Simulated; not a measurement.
# Hg2I polymorphs, one row open

Level of theory: DFT PBE, scalar-relativistic, plane waves, PAW. All cells share a 420 eV cutoff and Γ-centred k meshes spaced at most about 0.3 Å⁻¹ (about 0.25 or finer for metals, 2π included). No spin polarisation.

Temperature and zero-point effects are left out. Rows are sorted by volume; energies count from the lowest form computed. Coordination counts I atoms around Hg (those within 1.25 times the shortest such distance or 1.15 times the sum of covalent radii; a plus sign parts nearer from farther groups; the shortest distance is added where it is long for a bond; a slash parts the counts of unlike sites).

| row | form | source | atoms | coordination | V (Å³/atom) | gap on mesh (eV) | ΔE (meV/atom) |
| --- | --- | --- | --- | --- | --- | --- | --- |
| 1 | Cmcm | invented | 6 | Hg 2/6 from 3.9 Å | 32.8 | 0 | 78 |
| 2 | P-3m1 | invented | 3 | Hg 3 from 3.3 Å | 32.9 | 0 | 0 |
| 3 | P6_3mc | invented | 6 | Hg 3 from 3.2 Å/3 from 3.5 Å | 33.4 | 0 | 36 |
| 4 | Cmmm | invented | 3 | Hg 4 from 3.4 Å | 39.6 | 0 | 47 |
| 5 | P4_2/nmc | invented | 6 | Hg 2+2 from 3.4 Å | 41.7 | 0 | ? |
| 6 | P6/mmm | invented | 6 | Hg 1/6 from 5.3 Å | 65.2 | 1.68 | 41 |

The cell of row 5:

```cif
data_structure
_symmetry_space_group_name_H-M 'P 1'
_symmetry_Int_Tables_number 1
_cell_length_a 6.7118
_cell_length_b 6.7118
_cell_length_c 5.5496
_cell_angle_alpha 90.000
_cell_angle_beta 90.000
_cell_angle_gamma 90.000
_cell_volume 250.00
loop_
_atom_site_label
_atom_site_type_symbol
_atom_site_fract_x
_atom_site_fract_y
_atom_site_fract_z
_atom_site_occupancy
Hg1 Hg 0.00000 0.50000 0.55496 1
Hg2 Hg 0.00000 0.50000 0.05496 1
Hg3 Hg 0.50000 0.00000 0.94504 1
Hg4 Hg 0.50000 0.00000 0.44504 1
I1 I 0.00000 0.00000 0.50000 1
I2 I 0.50000 0.50000 0.00000 1
```

Problem. Estimate the missing energy, and say where the row ranks.

Solution. 83 meV/atom, which puts it above row 1, the highest in the table. Counting I atoms around Hg, row 5 has Hg 2+2 from 3.4 Å and the lowest form (row 2) has Hg 3 from 3.3 Å.

An observed structure of this formula, if there is one, may be missing.

The k mesh leaves some 4 meV/atom of noise in the energy of each metallic cell. No dispersion correction is applied, so the spacing and binding between layers, chains or molecules are poorly described (P6/mmm, Cmcm), and this can change margins and order among such cells. These runs have no spin–orbit coupling, which can matter for Hg and I. Kohn–Sham gaps at this level usually fall short of measured ones. The missing spin–orbit coupling can work the other way here. In P-3m1, Cmmm an odd number of electrons in the primitive cell allows no gap without spin; a larger cell or a magnetic state could open one. Cells relaxed within their symmetry can be saddle points. Some candidate types were left out of the draw beforehand, so a known form may be missing.
